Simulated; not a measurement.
An input:

```yaml
crystal:
  lattice:
    - [6.954594638, 0.0, 0.0]
    - [-3.477297319, 6.0228556296, 0.0]
    - [0.0, 0.0, 4.1669360995]
  atoms:
    - { symbol: Sr, position: [0.0, 1.0, 0.0] }
    - { symbol: Sr, position: [0.3333333333, 0.6666666667, 0.5] }
    - { symbol: Sr, position: [0.6666666667, 0.3333333333, 0.5] }
hamiltonian:
  xc: revpbe
  pseudopotentials:
    kind: paw
    paw:
      Sr: "pseudopotentials/Sr.paw"
basis:
  ecutwfc: 420
  fft_grid_basis: typed
kpoints:
  mp_grid: { grid: [7, 7, 10], shift: [0, 0, 0] }
magnetization:
  spin_polarized: false
scf:
  occupations: { method: fermi_dirac, width: 0.1 }
```

Output

```
Engine: dft, aarch64-unknown-linux-gnu
Pseudopotentials: kind: paw
Pseudopotential: Sr, paw, valence charge 10, recommended cutoff 420 eV (normal) 
Functional definition: revPBE
  parameter kappa = 1.245
  parameter beta = 0.06672455060314922
  exchange = pbe_x(kappa = kappa, mu = beta*pi^2/3)
  correlation = pbe_c(beta = beta)
Crystal: 3 atoms, lattice volume = 174.538 Å³
Basis set: ecut = 420 eV, 3427 PW (Γ)
Bands: 19, of which v1, the nominal top of the filled ones, is band 15 counted from 1 (14 counted from 0)
Symmetry: 24 space group operations
Space group: P6/mmm (ITA 191), of the structure as read, at distance tolerance 5.6e-5 Å
k-points: 48 of 490
Non-local potential: Sr, projectors of the file, l = 0: 3, l = 1: 2, l = 2: 2
PAW form: soft (Blöchl's): semilocal exchange-correlation on the pseudo side does not see the compensation charge
PAW frozen core: Sr, regenerated for the run's functional, and the local potential with it (the file was generated under x = pbe(κ = 0.804, μ = 0.2195149727645171), c = pbe(β = 0.06672455060314922))
PAW one-centre angular grid: Sr, 110 points (default); XC on 64 Gauss nodes
Initial density: superposition of atomic densities (neutral atoms: chi_scale 0, normalization atom), corrected by the library's trained network
Initial wavefunctions: pseudopotential atomic-orbital guess
Functional: x = revpbe(κ = 1.245, μ = 0.2195149727645171), c = pbe(β = 0.06672455060314922)
SCF iter   1: F=—  HF=-10647.141929 eV  |F-HF|=—  |Δ(HF+E_count)|=         —  Δρ=1.51e-3  dr2=1.11e-2  ethr=1.77e-3  ⟨swp⟩=10.7  Hψ=12967  notcnv=0
automatic band count: the SCF goes on with 23 bands, as 19 were too few: the levels above may hold too much charge
SCF iter   2: F=—  HF=-10647.143726 eV  |F-HF|=—  |Δ(HF+E_count)|=   1.80e-3  Δρ=1.04e-3  dr2=5.04e-3  ethr=3.71e-5  ⟨swp⟩=2.1  Hψ=1816  notcnv=0
SCF iter   3: F=—  HF=-10647.144048 eV  |F-HF|=—  |Δ(HF+E_count)|=   3.22e-4  Δρ=2.45e-4  dr2=9.69e-5  ethr=1.68e-5  ⟨swp⟩=2.0  Hψ=1236  notcnv=0
SCF iter   4: F=—  HF=-10647.144060 eV  |F-HF|=—  |Δ(HF+E_count)|=   1.12e-5  Δρ=7.82e-5  dr2=1.75e-5  ethr=3.23e-7  ⟨swp⟩=2.7  Hψ=1752  notcnv=0
SCF iter   5: F=—  HF=-10647.144058 eV  |F-HF|=—  |Δ(HF+E_count)|=   1.72e-6  Δρ=2.93e-5  dr2=7.82e-7  ethr=5.82e-8  ⟨swp⟩=2.5  Hψ=1638  notcnv=0
SCF iter   6: F=-10647.144058 eV  HF=-10647.144058 eV  |F-HF|=6.82e-9  |Δ(HF+E_count)|=   6.42e-8  Δρ=5.36e-6  dr2=6.03e-8  ethr=3.33e-10  ⟨swp⟩=3.0  Hψ=2689  notcnv=0
SCF 1 converged in 6 iterations: F = -10647.144058 eV  dr2 = 6.03e-8
SCF converged after 6 iterations
Free energy (F): -10647.144058 eV
Harris-Foulkes:  -10647.144058 eV  (|F-HF|=6.82e-9)
Internal energy: -10646.976354 eV  (E = F + TS)
E sigma→0 (E₀):  -10647.060206 eV
Entropy (-TS):   -0.167704 eV (-55.901 meV/atom)
Fermi energy:    4.754679 eV
--- Per-component energies (eV) ---
  E_band       = -421.589413
  E_kinetic    = 723.898173
  E_local      = -2361.253420  (includes V_loc(G=0)·N_el)
  E_nonlocal   = 606.006694
  E_hartree    = 603.815995
  E_xc         = -514.582485
  E_vxc        = -477.353204  (∫ρ·V_xc dr)
  E_paw        = -8097.196417  (= ΣΔE_a)
  E_vpaw       = -120.517445  (= ΣTr[D̂ρ^β])
  E_aug_tail   = -0.000003  (compensation charges beyond the density's cutoff)
  E_ewald      = -1607.520933
  E_core_change = -0.143958  (= ΣΔE_core)
  E_smearing   = -0.167704  (= −TS)
  E_closure    = -0.000000  (closes the sum)
  Σ components = -10647.144058   (vs F -10647.144058, Δ=0.00e0)
```

Timing: the run behind this (3 atoms in its input) took 4.3 s of wall time on 2 threads (processor not recorded). The program was a development build.
